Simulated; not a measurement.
All numbers below come from DFT PBE, scalar-relativistic, plane waves, PAW, and for the lanthanide a 4f-in-core norm-conserving potential. All cells share a 660 eV cutoff and Γ-centred k meshes spaced at most about 0.3 Å⁻¹ (about 0.25 or finer for metals, 2π included). No spin polarisation.

Each guess is relaxed in cell and atoms at zero pressure, on a coarse mesh first where it starts far from rest and then on a converged one. The steps can't lower the symmetry of the start, but it can rise. Energies are static (0 K, no zero-point motion).

Two unrelaxed guesses for Sr₂PrF₃:

Guess 1.

```cif
data_structure
_symmetry_space_group_name_H-M 'P4/mmm'
_symmetry_Int_Tables_number 123
_cell_length_a 3.4720
_cell_length_b 3.4720
_cell_length_c 12.9199
_cell_angle_alpha 90.000
_cell_angle_beta 90.000
_cell_angle_gamma 90.000
_cell_volume 155.74
loop_
_atom_site_label
_atom_site_type_symbol
_atom_site_symmetry_multiplicity
_atom_site_Wyckoff_symbol
_atom_site_fract_x
_atom_site_fract_y
_atom_site_fract_z
_atom_site_occupancy
Sr1 Sr 2 h 0.50000 0.50000 0.86814 1
Pr1 Pr 1 a 0.00000 0.00000 0.00000 1
F1 F 2 g 0.00000 0.00000 0.66477 1
F2 F 1 d 0.50000 0.50000 0.50000 1
```

Guess 2.

```cif
data_structure
_symmetry_space_group_name_H-M 'P6/mmm'
_symmetry_Int_Tables_number 191
_cell_length_a 6.2143
_cell_length_b 6.2143
_cell_length_c 3.5561
_cell_angle_alpha 90.000
_cell_angle_beta 90.000
_cell_angle_gamma 120.000
_cell_volume 118.93
loop_
_atom_site_label
_atom_site_type_symbol
_atom_site_symmetry_multiplicity
_atom_site_Wyckoff_symbol
_atom_site_fract_x
_atom_site_fract_y
_atom_site_fract_z
_atom_site_occupancy
Sr1 Sr 2 c 0.33333 0.66667 0.00000 1
Pr1 Pr 1 a 0.00000 0.00000 0.00000 1
F1 F 3 g 0.50000 0.00000 0.50000 1
```

Question: Where do they end, and which end is lower?

Answer: Guess 1 ends lower, by 0.37 eV/atom. Guess 1: P4/mmm at 26.0 Å³/atom → P4/mmm at 25.3 Å³/atom; Guess 2: P6/mmm at 19.8 Å³/atom → P6/mmm at 23.1 Å³/atom. Counting F atoms around Pr and Sr (those within 1.25 times the shortest such distance or 1.15 times the sum of covalent radii, 1.27 where that leaves under three; a plus sign parts nearer from farther groups; the shortest distance is added where it exceeds 1.18 times the sum of covalent radii), the end of guess 1 has Sr 1+4, Pr 2 from 3.6 Å and the end of guess 2 has Sr 6, Pr 12 from 3.8 Å. End of guess 1. Conventional cell: a = 3.603 Å, c = 11.678 Å. Sr is surrounded by 1 F at 2.28 Å, 4 F at 2.55 Å, 4 Sr at 3.60 Å, 4 F at 4.27 Å and 4 Pr at 4.37 Å; Pr has 4 Pr at 3.60 Å, 2 F at 3.63 Å and 8 Sr at 4.37 Å; F on a site of symmetry 4mm is surrounded by 4 Sr at 2.55 Å, 4 F at 3.38 Å, 4 F at 3.60 Å and 1 Pr at 3.63 Å; 1 more site not described. End of guess 2. Conventional cell: a = 6.843 Å, c = 3.421 Å. Around Sr lie 6 F at 2.61 Å, 2 Sr at 3.42 Å, 3 Pr at 3.95 Å and 3 Sr at 3.95 Å; around Pr lie 2 Pr at 3.42 Å, 12 F at 3.83 Å and 6 Sr at 3.95 Å; F is surrounded by 4 Sr at 2.61 Å, 6 F at 3.42 Å and 4 Pr at 3.83 Å.

Ends held by symmetry can be saddle points.

The lanthanide is trivalent by construction, without f bands, f moments or other valences.
